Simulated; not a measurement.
Input

```yaml
crystal:
  lattice:
    - [2.5580412867, 0.0, 0.0]
    - [-1.2790206434, 2.2153287382, 0.0]
    - [0.0, 0.0, 8.7672397625]
  atoms:
    - { symbol: Fe, position: [0.0, 0.0, 0.0], spin: 2.664 }
    - { symbol: Fe, position: [1.0, 1.0, 0.5], spin: 2.664 }
    - { symbol: Fe, position: [0.3333333333, 0.6666666667, 0.25], spin: 2.668 }
    - { symbol: Fe, position: [0.6666666667, 0.3333333333, 0.75], spin: 2.668 }
hamiltonian:
  xc: rpbe
  pseudopotentials:
    kind: paw
    paw:
      Fe: "pseudopotentials/Fe.paw"
basis:
  ecutwfc: 420
  fft_grid_basis: typed
kpoints:
  mp_grid: { grid: [16, 16, 4], shift: [0, 0, 0] }
magnetization:
  spin_polarized: true
scf:
  occupations: { method: fermi_dirac, width: 0.05 }
  lower_state_search: "off"
output:
  stress: true
```

Terminal output

```
Engine: dft, x86_64-unknown-linux-gnu
Pseudopotentials: kind: paw
Pseudopotential: Fe, paw, valence charge 16, recommended cutoff 420 eV (normal) 
Functional definition: RPBE
  parameter kappa = 0.804
  parameter beta = 0.06672455060314922
  exchange = rpbe_x(kappa = kappa, mu = beta*pi^2/3)
  correlation = pbe_c(beta = beta)
Crystal: 4 atoms, lattice volume = 49.683 Å³
Basis set: ecut = 420 eV, 1007 PW (Γ)
Bands: 45, of which v1, the nominal top of the filled ones, is band 32 counted from 1 (31 counted from 0)
Symmetry: 24 space group operations
Space group: P63/mmc (ITA 194), of the structure as read, at distance tolerance 3.7e-5 Å
Magnetic group: BNS 194.263 (UNI 1493), of the structure as read, at distance tolerance 3.7e-5 Å
k-points: 90 of 1024
Non-local potential: Fe, projectors of the file, l = 0: 3, l = 1: 2, l = 2: 3, l = 3: 1
PAW form: soft (Blöchl's): semilocal exchange-correlation on the pseudo side does not see the compensation charge
PAW frozen core: Fe, regenerated for the run's functional, and the local potential with it (the file was generated under x = pbe(κ = 0.804, μ = 0.2195149727645171), c = pbe(β = 0.06672455060314922))
PAW one-centre angular grid: Fe, 590 points (default); XC on 64 Gauss nodes
Initial density: superposition of atomic densities (chi_scale 0.1, normalization cell)
Starting moments: Σ|m| = 10.664 μB on 4 of 4 sites
Initial wavefunctions: pseudopotential atomic-orbital guess
Functional: x = rpbe, c = pbe(β = 0.06672455060314922)
iter 1 solved again at ethr=7.57e-4 eV; its pass at ethr=3.10e-3 eV (dr2=4.84e-1 eV) is discarded
SCF iter   1: F=—  HF=-17939.763711 eV  |F-HF|=—  |Δ(HF+E_count)|=         —  Δρ=4.15e-2 (↑1.24e-2 ↓4.15e-2)  dr2=4.87e-1  dr2_m=2.31e-1  M=10.292 μB ∫|m|=10.333 μB  β_m=1.00  ethr=7.57e-4  ⟨swp⟩=1.3  Hψ=36106  notcnv=0
spin=Collinear: Kerker preconditioning applied to the charge; magnetization (m = ρ↑ − ρ↓) channel mixes plain (no charge-response kernel on spin).
SCF iter   2: F=—  HF=-17940.159566 eV  |F-HF|=—  |Δ(HF+E_count)|=   3.96e-1  Δρ=2.25e-2 (↑5.98e-3 ↓2.25e-2)  dr2=1.56e-1  dr2_m=5.82e-2  M=10.299 μB ∫|m|=10.561 μB  β_m=1.00  ethr=7.57e-4  ⟨swp⟩=2.4  Hψ=13457  notcnv=0
SCF iter   3: F=—  HF=-17940.221543 eV  |F-HF|=—  |Δ(HF+E_count)|=   6.20e-2  Δρ=1.07e-2 (↑6.13e-3 ↓1.07e-2)  dr2=9.67e-2  dr2_m=1.16e-2  M=10.323 μB ∫|m|=10.689 μB  β_m=1.00  ethr=2.44e-4  ⟨swp⟩=2.2  Hψ=12343  notcnv=0  defer=278
SCF iter   4: F=—  HF=-17940.331378 eV  |F-HF|=—  |Δ(HF+E_count)|=   1.10e-1  Δρ=5.11e-3 (↑4.04e-3 ↓5.11e-3)  dr2=1.03e-2  dr2_m=3.82e-3  M=10.337 μB ∫|m|=10.747 μB  β_m=0.30  ethr=1.51e-4  ⟨swp⟩=2.0  Hψ=9707  notcnv=0  defer=321
SCF iter   5: F=—  HF=-17940.421198 eV  |F-HF|=—  |Δ(HF+E_count)|=   8.98e-2  Δρ=3.66e-3 (↑3.66e-3 ↓3.55e-3)  dr2=4.22e-3  dr2_m=4.62e-3  M=10.354 μB ∫|m|=10.774 μB  β_m=1.00  ethr=1.61e-5  ⟨swp⟩=2.3  Hψ=15193  notcnv=0  defer=415
SCF iter   6: F=—  HF=-17940.457683 eV  |F-HF|=—  |Δ(HF+E_count)|=   3.65e-2  Δρ=2.62e-3 (↑2.62e-3 ↓6.92e-4)  dr2=2.31e-3  dr2_m=7.38e-4  M=10.367 μB ∫|m|=10.808 μB  β_m=1.00  ethr=6.59e-6  ⟨swp⟩=2.2  Hψ=12419  notcnv=0  defer=415
SCF iter   7: F=—  HF=-17940.480172 eV  |F-HF|=—  |Δ(HF+E_count)|=   2.25e-2  Δρ=1.21e-3 (↑1.21e-3 ↓4.90e-4)  dr2=3.54e-4  dr2_m=2.70e-4  M=10.377 μB ∫|m|=10.830 μB  β_m=0.30  ethr=3.61e-6  ⟨swp⟩=2.0  Hψ=8802  notcnv=0  defer=415
Mixer restart at iter 7: flushing history
spin-set hold released at iteration 7 (site moments contracting): the magnetisation degrees of freedom join the quasi-Newton model from the next iteration; the mixer history was flushed
SCF iter   8: F=—  HF=-17940.495278 eV  |F-HF|=—  |Δ(HF+E_count)|=   1.51e-2  Δρ=1.33e-3 (↑1.33e-3 ↓7.44e-4)  dr2=2.78e-4  dr2_m=4.36e-4  M=10.386 μB ∫|m|=10.844 μB  β_m=0.65  ethr=5.53e-7  ⟨swp⟩=2.0  Hψ=13463  notcnv=0  defer=415
SCF iter   9: F=—  HF=-17940.512117 eV  |F-HF|=—  |Δ(HF+E_count)|=   1.68e-2  Δρ=3.62e-3 (↑1.95e-3 ↓3.62e-3)  dr2=1.69e-2  dr2_m=5.82e-4  M=10.414 μB ∫|m|=10.890 μB  β_m=0.51  ethr=4.35e-7  ⟨swp⟩=2.2  Hψ=15256  notcnv=0  defer=415
SCF iter  10: F=—  HF=-17940.511283 eV  |F-HF|=—  |Δ(HF+E_count)|=   8.34e-4  Δρ=1.42e-3 (↑6.91e-4 ↓1.42e-3)  dr2=1.07e-3  dr2_m=3.47e-4  M=10.414 μB ∫|m|=10.890 μB  β_m=0.70  ethr=4.35e-7  ⟨swp⟩=2.0  Hψ=14531  notcnv=0  defer=415
SCF iter  11: F=—  HF=-17940.511416 eV  |F-HF|=—  |Δ(HF+E_count)|=   1.33e-4  Δρ=6.24e-4 (↑6.24e-4 ↓2.16e-4)  dr2=1.61e-4  dr2_m=3.40e-5  M=10.416 μB ∫|m|=10.897 μB  β_m=0.58  ethr=4.35e-7  ⟨swp⟩=2.3  Hψ=11875  notcnv=0  defer=415
SCF iter  12: F=—  HF=-17940.511371 eV  |F-HF|=—  |Δ(HF+E_count)|=   4.52e-5  Δρ=8.84e-5 (↑4.74e-5 ↓8.84e-5)  dr2=4.63e-6  dr2_m=1.24e-6  M=10.417 μB ∫|m|=10.899 μB  β_m=0.70  ethr=2.51e-7  ⟨swp⟩=2.5  Hψ=12390  notcnv=0  defer=415
SCF iter  13: F=—  HF=-17940.511374 eV  |F-HF|=—  |Δ(HF+E_count)|=   2.58e-6  Δρ=5.65e-5 (↑3.15e-5 ↓5.65e-5)  dr2=2.54e-6  dr2_m=3.53e-7  M=10.417 μB ∫|m|=10.899 μB  β_m=0.85  ethr=7.23e-9  ⟨swp⟩=1.8  Hψ=9716  notcnv=0  defer=415
SCF iter  14: F=—  HF=-17940.511374 eV  |F-HF|=—  |Δ(HF+E_count)|=   2.10e-7  Δρ=9.73e-6 (↑5.27e-6 ↓9.73e-6)  dr2=1.01e-7  dr2_m=9.54e-9  M=10.417 μB ∫|m|=10.899 μB  β_m=0.87  ethr=3.97e-9  ⟨swp⟩=1.8  Hψ=9843  notcnv=0  defer=415
iter 15 met the thresholds in force, and the SCF goes on: an eigenvalue changes by 0.61 meV, over its tolerance of 0.50 meV (output.eigenvalues, Limitations)
SCF iter  15: F=-17940.511374 eV  HF=-17940.511374 eV  |F-HF|=1.85e-8  |Δ(HF+E_count)|=   9.05e-9  Δρ=4.57e-6 (↑3.55e-6 ↓4.57e-6)  dr2=2.27e-8  dr2_m=1.82e-9  M=10.417 μB ∫|m|=10.899 μB  β_m=0.93  ethr=1.56e-10  ⟨swp⟩=3.5  Hψ=21782  notcnv=0
SCF iter  16: F=-17940.511374 eV  HF=-17940.511374 eV  |F-HF|=3.18e-9  |Δ(HF+E_count)|=  8.15e-10  Δρ=1.60e-6 (↑7.44e-7 ↓1.60e-6)  dr2=3.36e-9  dr2_m=8.91e-11  M=10.417 μB ∫|m|=10.899 μB  ethr=3.55e-11  ⟨swp⟩=2.0  Hψ=21919  notcnv=0
SCF 1 converged in 16 iterations: F = -17940.511374 eV  dr2 = 3.36e-9
SCF converged after 16 iterations
an eigenvalue changed by more than its tolerance at an iteration that met the thresholds in force, so the SCF went on 1 time: the last check found none over its tolerance
Magnetization: 10.4170 μB (37.2085 up, 26.7915 down)
Absolute magnetization: 10.8990 μB (∫|ρ↑−ρ↓|, with the PAW one-centre terms)
Spin contamination: 0.1962 ħ² per cell (⟨S²⟩ above its minimum at these occupations)
Per-site moments (μB) at R_I (Å): [(2.6499807256688372, 1.0551920307609797), (2.6499807256688355, 1.0551920307609797), (2.65435693701171, 1.0551920307609797), (2.654356937011709, 1.0551920307609797)]
Free energy (F): -17940.511374 eV
Harris-Foulkes:  -17940.511374 eV  (|F-HF|=3.18e-9)
Internal energy: -17940.471821 eV  (E = F + TS)
E sigma→0 (E₀):  -17940.491597 eV
Entropy (-TS):   -0.039553 eV (-9.888 meV/atom)
Fermi energy:    17.023383 eV
--- Per-component energies (eV) ---
  E_band       = -949.324189
  E_kinetic    = 1390.993440
  E_local      = -8708.396153  (includes V_loc(G=0)·N_el)
  E_nonlocal   = 881.985254
  E_hartree    = 3645.348191
  E_xc         = -467.960212
  E_vxc        = -601.311365  (∫ρ·V_xc dr)
  E_paw        = -5490.624463  (= ΣΔE_a)
  E_vpaw       = -1203.293303  (= ΣTr[D̂ρ^β])
  E_aug_tail   = 0.003460  (compensation charges beyond the density's cutoff)
  E_ewald      = -9191.628862
  E_core_change = -0.192476  (= ΣΔE_core)
  E_smearing   = -0.039553  (= −TS)
  E_closure    = 0.000000  (closes the sum)
  Σ components = -17940.511374   (vs F -17940.511374, Δ=0.00e0)
--- Stress (GPa, compression-positive) ---
       -0.060588       0.000000      -0.000000
        0.000000      -0.060588       0.000000
       -0.000000       0.000000      -0.165062
  P = ⅓ Tr σ = -0.0954 GPa (-0.954 kbar)
```

Command:

```sh
dft run input.yaml --threads 2 --pin off --max-ram 5120MiB --backend cpu --events-out ev --progress --plain --runs-dir out
```

On 2 threads of Intel(R) Xeon(R) Platinum 8559C (Emerald Rapids) (shared host) this took about 9.7 s of wall time and 18 s of CPU time.
